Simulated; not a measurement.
Computed with DFT PBE, scalar-relativistic, plane waves, PAW. All cells share a 420 eV cutoff and Γ-centred k meshes spaced at most about 0.3 Å⁻¹ (about 0.25 or finer for metals, 2π included). No spin polarisation.

Temperature and zero-point effects are left out.

Two forms of Ti2GaS3 were relaxed alike.

A.

```
Ti Ga S
1.0
     3.55674    0.00000    0.00000
    -1.77837    3.08022    0.00000
     0.00000    0.00000    9.65710
Ti Ga S
2 1 3
Direct
  0.33333 0.66667 0.36631
  0.66667 0.33333 0.63369
  0.00000 0.00000 0.00000
  0.66667 0.33333 0.21254
  0.33333 0.66667 0.78746
  0.00000 0.00000 0.50000
```

B.

```
Ti Ga S
1.0
     3.46333    0.00000    0.00000
    -1.73167    2.99933    0.00000
     0.00000    0.00000   22.37163
Ti Ga S
4 2 6
Direct
  0.66667 0.33333 0.22747
  0.33333 0.66667 0.35321
  0.66667 0.33333 0.64679
  0.33333 0.66667 0.77253
  0.00000 0.00000 0.05961
  0.00000 0.00000 0.94039
  0.00000 0.00000 0.28906
  0.33333 0.66667 0.16144
  0.66667 0.33333 0.83856
  0.00000 0.00000 0.71094
  0.66667 0.33333 0.41507
  0.33333 0.66667 0.58493
```

**Question.** Which form is favoured at zero pressure, and by what margin per atom?

**Answer.** A is lower, by 14 meV/atom. A has Ti and Ga ordered on rock salt sites, space group P-3m1 (No. 164), 17.6 Å³/atom and no gap on its mesh; B has space group P-3m1 (No. 164), 19.4 Å³/atom and no gap. Counting S atoms around Ga and Ti (those within 1.25 times the shortest such distance or 1.15 times the sum of covalent radii; the shortest distance is added where it is long for a bond), A has Ti 6, Ga 6 from 2.9 Å and B has Ti 6, Ga 3 from 3.0 Å. Both come from invented guesses. The lowest form computed isn't among them: it has Ti and Ga ordered on tungsten carbide sites, space group P-6m2 (No. 187), 17.3 Å³/atom and lies 58 meV/atom below the best shown.

The k mesh leaves some 4 meV/atom of noise in the energy of each metallic cell. Weakly bound directions are ill-defined at this level, which has no dispersion term (P-3m1 at 19.4 Å³/atom), and this can change margins and order among such cells. In P-3m1 at 17.6 Å³/atom an odd number of electrons in the primitive cell allows no gap without spin; a larger cell or a magnetic state could open one. A magnetic state wasn't ruled out in cells without spin, among them P-3m1 at 17.6 Å³/atom. Cells relaxed within their symmetry can be saddle points. Some candidate types were left out of the draw beforehand, so a known form may be missing.
